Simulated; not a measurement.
**YbSb (CsCl-type structure)**

Method: PBE+U (U_eff = 6 eV on Yb 4f), scalar-relativistic; collinear spin; PAW, 420 eV, Γ-centred 4×4×4 mesh, 0.05 eV Gaussian smearing; PAW files: the program's generated set soft_2.

```
CELL_PARAMETERS angstrom
3.87106 0.00000 0.00000
0.00000 3.87106 0.00000
0.00000 0.00000 3.87106
ATOMIC_POSITIONS crystal
Yb 0.00000 0.00000 0.00000
Sb 0.50000 0.50000 0.50000
```

The structure was built from a prototype; whether the compound forms in it isn't claimed.

Starting moments: Yb 0.05 μB on each such atom, all parallel.

The open shells were started in several ways at this geometry.

(1) Which starts reach the lowest state found, and how high do the others end?
- carried from the relaxation
- from atoms, symmetry kept, no search for lower states
- from atoms, default search
- from atoms, wider search

Answer:

(1) 
```tsv
start	above the lowest (meV/atom)	gap on the mesh (eV)	P (GPa)	largest spin moment (μB)	natural occupations	electrons by representation
carried from the relaxation	0.5	metal	0.0	0.00	Yb1 up: 0.99 1.00 1.00 1.00 1.00 1.00 1.00; Yb1 down: 0.99 1.00 1.00 1.00 1.00 1.00 1.00	–
from atoms, symmetry kept, no search for lower states	0.5	metal	0.0	0.00	Yb1 up: 0.99 1.00 1.00 1.00 1.00 1.00 1.00; Yb1 down: 0.99 1.00 1.00 1.00 1.00 1.00 1.00	–
from atoms, default search	0.0	metal	0.0	0.07	Yb1 up: 0.99 1.00 1.00 1.00 1.00 1.00 1.00; Yb1 down: 0.99 1.00 1.00 1.00 1.00 1.00 1.00	–
from atoms, wider search	0.0	metal	0.0	0.07	Yb1 up: 0.99 1.00 1.00 1.00 1.00 1.00 1.00; Yb1 down: 0.99 1.00 1.00 1.00 1.00 1.00 1.00	–
```

4 of 4 starts end within 2 meV/atom of the lowest state.

«from atoms, symmetry kept, no search for lower states» was flagged as a possible saddle point

Of the lowest state: Spin–orbit coupling, which matters for such heavy elements, is left out. Site moments are of spin, integrated over atomic spheres. The run holds 1.0 f electrons more on Yb than the trivalent ion has, so it is divalent here. In such compounds it is trivalent as a rule, so this state is likely an artefact, and the extra f charge swells the ion. The k-mesh is coarse, so small energy differences aren't converged.

Timing: 5 of the runs behind this (inputs of 2 atoms) took 1.2 to 9.4 s of wall time each (median 2.5 s), on 2 threads of Intel Xeon 6975P-C (Granite Rapids). Launch command: `dft run input.yaml --threads 2 --pin off --max-ram 2662MiB --backend cpu --events-out ev --progress --plain --runs-dir out`. The hosts were shared with other jobs. The program was a development build.
